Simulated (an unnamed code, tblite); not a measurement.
## A script for WSe2 (GFN2-xTB)

These are simulated results from tblite 0.8.0, not measurements. The cell was built from a prototype and was relaxed with r2SCAN+rVV10 in plane waves (unnamed code). It may be hypothetical. It is a pair of stacked sheets, repeated along a and b, with vacuum along c. All runs are without spin polarisation.

The sheet's in-plane cell has a = 3.298 Å, b = 3.298 Å (γ = 120.0°), and its outermost atoms lie 10.53 Å apart along the normal. W is surrounded by 6 Se at 2.53 Å; Se is surrounded by 3 W at 2.53 Å.

tblite solves periodic systems at the zone centre alone, so the script builds a cluster of 3×3×1 conventional cells (54 atoms), which folds in a coarse mesh of k points.

run.py reads:

```python
import json
from ase import Atoms
from ase.build import make_supercell
from ase.units import Bohr, GPa, Hartree
from tblite.interface import Calculator

atoms = Atoms(['W', 'Se', 'Se', 'W', 'Se', 'Se'],
              cell=[[3.29794594, 0.0, 0.0], [-1.64897297, 2.85610497, 0.0], [0.0, 0.0, 44.81555088]],
              scaled_positions=[[0.333333333, 0.666666667, 0.232114253], [0.666666667, 0.333333333, 0.269286567], [0.666666667, 0.333333333, 0.194961229], [0.333333333, 0.666666667, 0.392668873], [0.666666667, 0.333333333, 0.429821898], [0.666666667, 0.333333333, 0.35549656]],
              pbc=True)
cluster = make_supercell(atoms, [[3, 0, 0], [0, 3, 0], [0, 0, 1]])
calc = Calculator('GFN2-xTB', cluster.numbers, cluster.positions / Bohr, lattice=cluster.cell[:] / Bohr, periodic=cluster.pbc)
calc.set('temperature', 0.02 / Hartree)
calc.set('max-iter', 150)
res = calc.singlepoint()
levels = res.get('orbital-energies') * Hartree
nv = round(res.get('orbital-occupations').sum() / 2)
cells = len(cluster) // len(atoms)
out = {'energy_per_cell': res.get('energy') * Hartree / cells, 'homo': levels[nv - 1], 'lumo': levels[nv],
       'stress': (-res.get('virial') * Hartree / cluster.get_volume() / GPa).tolist(), 'charges': res.get('charges')[:len(atoms)].tolist(), 'electrons': 2 * nv / cells}
json.dump(out, open('results.json', 'w'))
for key, value in out.items():
    print(key, value)
```

Command: `python run.py`.

What it printed:

```
------------------------------------------------------------
  cycle        total energy    energy error   density error
------------------------------------------------------------
      1     -158.9630832998  -1.5938067E+02   6.6130898E-01
      2     -63.94750029750   9.5015583E+01   3.8975909E+00
      3     -157.1973416227  -9.3249841E+01   3.0848963E-01
      4     -161.6636136037  -4.4662720E+00   1.4771413E-01
      5     -161.8543537224  -1.9074012E-01   1.2436213E-01
      6     -161.5672398696   2.8711385E-01   9.6349951E-02
      7     -162.3432003908  -7.7596052E-01   3.8314257E-02
      8     -162.4028144350  -5.9614044E-02   1.7651297E-02
      9     -162.4027818655   3.2569575E-05   2.3327586E-02
     10     -162.4094838771  -6.7020116E-03   1.3842801E-02
     11     -162.4100689721  -5.8509500E-04   1.1156710E-02
     12     -162.4111817979  -1.1128258E-03   1.0493684E-02
     13     -162.4129272902  -1.7454924E-03   6.8595145E-03
     14     -162.4133914032  -4.6411299E-04   5.8814581E-03
     15     -162.4145258401  -1.1344369E-03   4.8049017E-03
     16     -162.4149174140  -3.9157384E-04   8.2546809E-04
     17     -162.4149065950   1.0818956E-05   1.8232648E-03
     18     -162.4149348941  -2.8299088E-05   5.3583371E-04
     19     -162.4149479358  -1.3041743E-05   1.5336086E-04
     20     -162.4149460941   1.8417659E-06   2.9760801E-04
     21     -162.4149492248  -3.1306817E-06   1.8704212E-04
     22     -162.4149497167  -4.9196191E-07   3.6839753E-05
     23     -162.4149497433  -2.6625202E-08   5.4863139E-05
     24     -162.4149497554  -1.2023435E-08   2.7761778E-05
     25     -162.4149497797  -2.4339812E-08   3.7709490E-05
     26     -162.4149497895  -9.7636814E-09   1.4831932E-05
------------------------------------------------------------

energy_per_cell -491.05954387218287
homo -10.859910802845741
lumo -9.720816773797216
stress [[0.5397220997832615, -3.625726990516168e-06, -2.8960692578787614e-10], [-3.6257269904714434e-06, 0.5397224797212751, 4.5212672578793864e-11], [-2.8960689718219346e-10, 4.5212642944940137e-11, 0.21857254095836998]]
charges [-0.007067811577779581, -0.016706925612584203, 0.02378038978164152, -0.0070869200323621095, 0.023783564324772327, -0.016691290180347235]
electrons 36.0
```

The cycle table is in hartree for the whole cluster, and the lines after it are in eV (the energy for one cell). The printed stress is in GPa and positive in compression, and the pressure is its mean diagonal, here averaged over the vacuum too.

GFN2-xTB gives a gap of 1.14 eV. On the same cell, plane-wave PBE (unnamed code, 12×12×1 k points and the special points) gives a gap of 1.55 eV and r2SCAN a gap of 1.69 eV; on shared hosts these took about 54 and 130 core-seconds on the 6-atom cell. Spin-orbit coupling, left out in all these runs, can cut or reorder the gap by tenths of an eV, up to about 1 eV with Pb or Bi. xTB was fitted to molecules, so gaps, charges and pressures of solids can be far off, and the gap also depends on the size of the cluster.

xTB was fitted mostly to molecules, and a small cluster samples few k points, so gaps, pressures and kinks along a curve can be far from a solid's.

No spin-orbit coupling is included; it can move band edges with weight on the heavy atoms by tenths of an eV.
